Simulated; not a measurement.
# 7 guesses for BP₄ and where they end

Theory: DFT PBE, scalar-relativistic, plane waves, PAW. Settings: cutoff 420 eV, Γ-centred meshes spaced at most about 0.3 Å⁻¹, and about 0.25 Å⁻¹ or finer for metals (2π included), Gaussian smearing. No spin polarisation in the final relaxations.

Each guess was relaxed in cell and atoms at zero pressure, within the symmetry of its start. These are static total energies at zero pressure. Coordination counts P atoms around B (those within 1.25 times the shortest such distance or 1.15 times the sum of covalent radii, 1.27 where that leaves under three; the shortest distance is added where it exceeds 1.18 times the sum of covalent radii).

```
guess    made from  start group  V start (Å³/atom)  end group  V end (Å³/atom)  coordination at the end  gap on mesh (eV)  E over the lowest end (meV/atom)
    1  random cell       P4/mmm               21.2     P4/mmm             17.9                      B 4                 0                               183
    2    SiF4 type        I-43m               22.6          ?                ?                        ?                 ?                                 ?
    3  random cell        P-3m1               19.1     P6/mmm             14.6          B 12 from 2.6 Å                 0                               450
    4    Co4H type        P-3m1               15.7      P-3m1             13.7                      B 6                 0                                21
    5   RbIn4 type       I4/mmm               18.8     I4/mmm             15.6                      B 2                 0                               206
    6  random cell       P6/mmm               17.0     P6/mmm             16.0                      B 2                 0                               669
    7  random cell        P-6m2               20.7      P-6m2             19.2                      B 3                 0                                 0
```

Guess 2 as it starts:

```
B P
1.0
    -3.04596    3.04596    3.04596
     3.04596   -3.04596    3.04596
     3.04596    3.04596   -3.04596
B P
1 4
Cartesian
  0.0000 0.0000 0.0000
  1.0478 1.0478 1.0478
  -1.9981 1.9981 1.9981
  1.9981 1.9981 -1.9981
  1.9981 -1.9981 1.9981
```

Task: Fill in the missing row: what does this guess relax into, and where does it rank?

Result: It ends in space group I-43m (No. 217), with a = 5.265 Å, 14.6 Å³/atom and no gap. It lies 242 meV/atom over the lowest end, above guess 5 and below guess 3. Counting P atoms around B, this end has B 4 and the lowest (guess 7) has B 3. The lowest (guess 7) holds P–P nets (shortest 2.40 Å); in this end the shortest P–P distance is 2.68 Å, near bonding range too.

```cif
data_structure
_symmetry_space_group_name_H-M 'P 1'
_symmetry_Int_Tables_number 1
_cell_length_a 4.5598
_cell_length_b 4.5598
_cell_length_c 4.5598
_cell_angle_alpha 109.471
_cell_angle_beta 109.471
_cell_angle_gamma 109.471
_cell_volume 72.98
loop_
_atom_site_label
_atom_site_type_symbol
_atom_site_fract_x
_atom_site_fract_y
_atom_site_fract_z
_atom_site_occupancy
B1 B 0.00000 0.00000 0.00000 1
P1 P 0.43287 0.43287 0.43287 1
P2 P 0.56713 0.00000 0.00000 1
P3 P 0.00000 0.00000 0.56713 1
P4 P 0.00000 0.56713 0.00000 1
```

Formation energies are uncorrected and refer to the elements' standard structures at the same level. The references include black phosphorus.

Task: Is the lowest end bound against the elements?

Result: No: its formation energy is +0.41 eV/atom. It can't be a ground state, since the elements alone are lower.

Weakly bound directions are ill-defined at this level, which has no dispersion term (P-6m2, P-3m1, P4/mmm, P6/mmm at 16.0 Å³/atom), and this can change margins and order among such cells. In P-6m2, P-3m1, P4/mmm, I4/mmm, I-43m and others an odd number of electrons in the primitive cell allows no gap without spin; a larger cell or a magnetic state could open one. A magnetic state wasn't ruled out in cells without spin, among them P-6m2, P-3m1, P4/mmm, I4/mmm, I-43m and others. The reference form of P is held partly by dispersion forces, which this level lacks. Cells relaxed within their symmetry can be saddle points. A lower structure may well exist outside this small set. Some structure types and database cells were kept out of the candidates from the start, so a known form may be missing.

Time and hardware: 7 of the runs behind this (PBE cell relaxation; inputs of 5 atoms) took 22 to 67 s of wall time each (median 42 s), on one thread of Arm Neoverse V2. Launch command: `dft run input.yaml --threads 1 --pin off --max-ram 2560MiB --backend cpu --events-out ev --progress --plain --runs-dir out`. The hosts were shared with other jobs. The program was a development build.
